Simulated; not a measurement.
# Hg2SeO (ordering on zincblende): the band gap by level of theory

All numbers come from an electronic-structure code. Simulation only: non-magnetic, and no claim that this is the phase found in nature.

The cell is an ordered 4-atom cell of Hg2SeO on the zincblende lattice (P-4m2); cell and atoms were relaxed with r2SCAN. Space group P-4m2 (No. 115), tetragonal; a = 4.076 Å, c = 5.511 Å in the conventional setting, 22.88 Å³ an atom. O has 4 Hg at 2.30 Å; Hg has 2 O at 2.30 Å and 2 Se at 2.64 Å; Se has 4 Hg at 2.64 Å.

Relaxed lattice by functional, symmetry kept:
```
functional  k mesh  a (Å)  c (Å)  volume (Å³/atom)
       PBE   6×6×6  4.104  5.676             23.89
    r2SCAN   6×6×4  4.076  5.511             22.88
```

Band edges at fixed r2SCAN geometry:
```csv
level,k mesh,gap (eV),kind,edges,least direct gap (eV),rough cost
PBE,6×6×6,none (overlap 0.02),–,–,–,27 core-seconds
PBE+SOC,6×6×6,0.02,indirect,Γ–X (0.33) → Γ–Z (0.20),0.03,110 core-seconds
r2SCAN,6×6×6,none (overlap 0.01),–,–,–,40 core-seconds
```
All runs use a smearing of 0.02 eV.
Wave cutoffs: 420 eV, 500 eV (r2SCAN).
Points off the special ones are mesh points or PBE's searched band edges, reused at the other levels.
Costs come from shared machines and give only the order; PBE's includes the band path.

With r2SCAN the bands overlap by 0.01 eV (counted from 1, band 31 peaks at Γ and band 32 bottoms out at Γ–Z (0.20 of the way from Γ)): no gap. The PBE+SOC gap is indirect, 0.02 eV (Γ–X (0.33 of the way from Γ) to Γ–Z (0.20 of the way from Γ)), below the direct gap of 0.03 eV at Γ–Z (0.20 of the way from Γ). (This is within a few times the smearing of 0.02 eV, so the filling near the edges can be smeared.) Least and direct gap differ so little that the kind isn't settled. With so small a gap spin-orbit coupling can invert the bands, which the size of the gap doesn't show: the edges may have crossed and parted again.

Direct and least gap lie within 0.04 eV at some levels, so the kind of gap isn't settled.

Only the levels marked +SOC include spin-orbit coupling.

Gaps or overlaps of about a tenth of an eV are at the limit of these meshes: between the points read a gap can be smaller or closed.
